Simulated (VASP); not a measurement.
# Ta: relaxation of the cell

Ta, Im-3m (no. 229), 1 atom in the cell. RPBE; PAW potentials Ta_sv_GW (PBE set).

What the run is for: choice of potentials; Relaxation passes: 2.

## Input

INCAR.step1:
```
ALGO = Normal
EDIFF = 1E-7
EDIFFG = -0.005
ENCUT = 500
GGA = RP
GGA_COMPAT = False
IBRION = 2
ISIF = 3
ISMEAR = 1
LASPH = True
LCHARG = False
LREAL = False
LWAVE = False
NELM = 120
NELMIN = 4
NSW = 60
PREC = Accurate
SIGMA = 0.1
```

INCAR.step3, as INCAR.step1 but for:
```
- EDIFFG = -0.005
- IBRION = 2
- ISIF = 3
- NELMIN = 4
- NSW = 60
+ ISIF = 2
```

KPOINTS:
```
k-points
0
Gamma
  14 14 14
```

POSCAR.step1:
```
Ta
1.0
   -1.6512800000      1.6512800000      1.6512800000
    1.6512800000     -1.6512800000      1.6512800000
    1.6512800000      1.6512800000     -1.6512800000
Ta
1
Direct
    0.0000000000      0.0000000000      0.0000000000
```

Commands (each step's output is kept before the next begins):
```
cat potpaw_PBE.64/Ta_sv_GW/POTCAR > POTCAR
cp INCAR.step1 INCAR
cp POSCAR.step1 POSCAR
mpirun -np 1 vasp_std > vasp.out
cp CONTCAR POSCAR
mpirun -np 1 vasp_std > vasp.out
cp CONTCAR POSCAR
cp INCAR.step3 INCAR
mpirun -np 1 vasp_std > vasp.out
```

## Result

- Volume (A^3): 18.474
- Pressure left (GPa): 0.00
- Ionic steps: 7
- SCF steps in all: 87

Ionic steps, the passes one after another, each with its plane waves set up anew:

| Step | Energy (eV) | Volume (A^3/atom) | Pressure (GPa) | SCF steps |
|---|---|---|---|---|
| 1 | -13.76925 | 18.0104 | 5.35 | 15 |
| 2 | -13.73476 | 19.6235 | -10.90 | 12 |
| 3 | -13.77670 | 18.4715 | -0.06 | 11 |
| 4 | -13.77670 | 18.4622 | 0.04 | 7 |
| 5 | -13.77955 | 18.4622 | 0.13 | 13 |
| 6 | -13.77953 | 18.5011 | -0.28 | 7 |
| 7 | -13.77956 | 18.4741 | 0.00 | 9 |

The volume after each pass is 18.4622, 18.4741 A^3/atom.

VASP 6.6.1 took 155 s on 1 core (AMD EPYC 9R45 (Zen 5)), a shared host.
